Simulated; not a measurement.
Theory: DFT PBE, scalar-relativistic, plane waves, PAW. Settings: cutoff 420 eV, Γ-centred meshes spaced at most about 0.3 Å⁻¹, and about 0.25 Å⁻¹ or finer for metals (2π included), Gaussian smearing. Collinear spin in cells that started with moments and kept them past the coarse steps, no spin elsewhere.

These are static total energies at zero pressure.

Two relaxed structures of MnPt:

A. (no spin)

```xyz
2
Lattice="0.0000 2.6753 2.6753 2.6753 0.0000 2.6753 2.6753 2.6753 0.0000" Properties=species:S:1:pos:R:3 pbc="T T T"
Mn    0.0000    0.0000    0.0000
Pt    4.0129    4.0129    4.0129
```

B. (site moments Mn 3.9; Pt 0.4 μB)

```xyz
2
Lattice="3.1230 0.0000 0.0000 0.0000 3.1230 0.0000 0.0000 0.0000 3.1230" Properties=species:S:1:pos:R:3 pbc="T T T"
Mn    0.0000    0.0000    0.0000
Pt    1.5615    1.5615    1.5615
```

**Question.** Which is lower in energy, and by how much?

**Answer.** B is lower, by 1.20 eV/atom. A has the zinc blende type, space group F-43m (No. 216), 19.1 Å³/atom and no gap on its mesh; B has the caesium chloride type, space group Pm-3m (No. 221), 15.2 Å³/atom and no gap. Counting all near atoms (those within 1.25 times the shortest distance at each site; a plus sign parts nearer from farther groups), A has Mn 4, Pt 4 and B has Mn 8+6, Pt 8+6. Their magnetic states differ too, which can make part of the margin. The denser one is the lower, and pressure would at first widen the difference. Both come from invented guesses. The part of the Crystallography Open Database at hand lists MnPt in space group No. 123, which no cell shown has.

Spin–orbit coupling, which can matter for Pt, is left out. Another magnetic order may lie lower. Trial moments died out on the coarse mesh in F-43m; another magnetic start might hold. Cells relaxed within their symmetry can be saddle points.

Wall-clock times with 2 atoms in the input, where recorded: PBE single point, 8 s; PBE cell relaxation (2 runs), 2 to 3 min each. They ran on one thread of Intel Xeon at 2.5 GHz (Skylake/Cascade Lake). Launch command: `dft run input.yaml --threads 1 --pin off --max-ram 2560MiB --backend cpu --events-out ev --progress --plain --runs-dir out`. The times give a sense of scale, and aren't a controlled comparison. The hosts were shared, and the program was a development build.
